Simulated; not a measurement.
An input (plane waves, PAW) for CdI2-type RuS2 that has something wrong with it:

```yaml
crystal:
  lattice:
    - [3.370852576896, -2.886749366568e-11, 0.0]
    - [-1.685426288423, 2.919243964018, 0.0]
    - [0.0, 0.0, 4.8871536491]
  atoms:
    - { symbol: Ru, position: [0.0, 0.0, 0.0], spin: 2.0 }
    - { symbol: S, position: [0.3333333333333, 0.6666666666667, 0.269547681] }
    - { symbol: S, position: [0.6666666666667, 0.3333333333333, 0.730452319] }
basis:
  ecutwfc: 420
  ecutrho_ratio: 4
kpoints:
  mp_grid: { grid: [10, 10, 6] }
hamiltonian:
  xc: pbesol
scf:
  occupations: { method: gaussian, width: 0.05 }
  max_iter: 1
output:
  forces: true
  stress: true
magnetization:
  spin_polarized: true
```

Launched as:
```sh
dft run input.yaml --threads 4 --pin off --max-ram 4096MiB --backend cpu --events-out ev --progress --plain --runs-dir out
```

What is wrong with it?

Too few SCF iterations. Against the sound input: scf.max_iter: 1.

What the program printed:

SCF trace (energy estimate counted from the last row):
```
iteration  ΔE (eV)  density residual (eV)  M (μB)
        1    0.000                 3.64e0   0.974
```

```
Error: did not converge after 1 iterations: dr2 = 3.64e0 (threshold 1.00e-7), under the density mixer `msr1`, which `scf.mixing.algorithm: auto` chose by the deck's other keys (type `scf.mixing.algorithm: msr1` to keep it); raise `scf.max_iter`, which need not help a stalled SCF, or adjust the mixing (`scf.mixing`) or, under a smearing, its width (`scf.occupations.width`, in either direction: another width is another result); this SCF holds its density and magnetisation to the symmetry operations that it keeps, and cannot end on a state that breaks one of them: if the state sought breaks one, re-run with `crystal.symmetry.detect: false`, without `crystal.symmetry.time_reversal: true`, on a non-collinear deck whose state breaks time reversal, with `crystal.symmetry.time_reversal: false` beside it (there exact exchange or a DFT+U term alone can polarise the run; a magnetic state wants starting …
```

The run ended without convergence. Cost: 1.2 s on 4 threads of Arm Neoverse N1 (shared host), peak memory 0.42 GiB. The run before the change (PBEsol, 420 eV, 10×10×6 mesh) gave:

```tsv
run	P (GPa)	gap on the mesh (eV)	cell moment (μB)	largest force component (eV/Å)
sound	0.0	metal	0.41	0.004
```

The two runs also differ in their start: the sound one had the moments 0.29, 0.00, 0.00 μB typed, and went on from the state of an earlier run.

This is a trial structure; measured cells of the compound in the Crystallography Open Database are in space group Pa-3.

Of that run: The run wasn't fully tested for a lower electronic state. So small a moment in a metal hangs on mesh and smearing, and semilocal functionals can overstate it, so the real crystal may have none.
